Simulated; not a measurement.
These are results of DFT PBE, scalar-relativistic, plane waves, PAW, and for the lanthanide a 4f-in-core norm-conserving potential, not measurements. All cells share a 690 eV cutoff and Γ-centred k meshes spaced at most about 0.3 Å⁻¹ (about 0.25 or finer for metals, 2π included). No spin polarisation.

All energies are static (0 K, no zero-point motion).

Two relaxed structures of TmH2:

1.

```yaml
crystal:
  lattice:
    - [3.50205, 0.00000, 0.00000]
    - [-1.75103, 3.03287, 0.00000]
    - [0.00000, 0.00000, 6.25158]
  atoms:
    - { symbol: Tm, position: [0.33333, 0.66667, 0.25000] }
    - { symbol: Tm, position: [0.66667, 0.33333, 0.75000] }
    - { symbol: H, position: [0.33333, 0.66667, 0.59455] }
    - { symbol: H, position: [0.66667, 0.33333, 0.09455] }
    - { symbol: H, position: [0.33333, 0.66667, 0.90545] }
    - { symbol: H, position: [0.66667, 0.33333, 0.40545] }
```

2.

```yaml
crystal:
  lattice:
    - [3.61170, 0.00000, 0.00000]
    - [-1.80585, 3.12782, 0.00000]
    - [0.00000, 0.00000, 5.50844]
  atoms:
    - { symbol: Tm, position: [0.33333, 0.66667, 0.25000] }
    - { symbol: Tm, position: [0.66667, 0.33333, 0.75000] }
    - { symbol: H, position: [0.33333, 0.66667, 0.75000] }
    - { symbol: H, position: [0.66667, 0.33333, 0.25000] }
    - { symbol: H, position: [0.00000, 0.00000, 0.00000] }
    - { symbol: H, position: [0.00000, 0.00000, 0.50000] }
```

Question: Which would you expect to be lower, and how large is the difference?

Answer: Cell 1 is lower, by 99 meV/atom. Cell 1 has space group P6_3/mmc (No. 194), 11.1 Å³/atom and no gap on its mesh; cell 2 has space group P6_3/mmc (No. 194), 10.4 Å³/atom and no gap. Counting H atoms around Tm (those within 1.25 times the shortest such distance or 1.15 times the sum of covalent radii, 1.27 where that leaves under three; a plus sign parts nearer from farther groups), cell 1 has Tm 8 and cell 2 has Tm 3+6. The lower one is the more open, so pressure narrows the difference. In cell 1, around Tm lie 8 H at 2.15–2.24 Å; around H lie 1 H at 1.94 Å, 4 Tm at 2.15–2.24 Å and 3 H at 2.34 Å. In cell 2, around Tm lie 3 H at 2.09 Å and 6 H at 2.50 Å; around H on a site of symmetry -6m2 lie 3 Tm at 2.09 Å and 6 H at 2.50 Å; around H on a site of symmetry -3m lie 6 H at 2.50 Å, 6 Tm at 2.50 Å and 2 H at 2.75 Å. Both come from invented guesses. Shaken at random and relaxed again, cell 1 came back. The lowest form computed isn't among them: it has the fluorite type, space group Fm-3m (No. 225), 10.9 Å³/atom, is reached from a cell as deposited in COD and lies 210 meV/atom below the best shown.

With hydrogen, zero-point motion can shift such differences by 10 meV/atom or more. Cells without such a test can be saddle points. Some structure types and database cells were kept out of the candidates from the start, so a known form may be missing.

The lanthanide is trivalent by construction, without f bands, f moments or other valences.
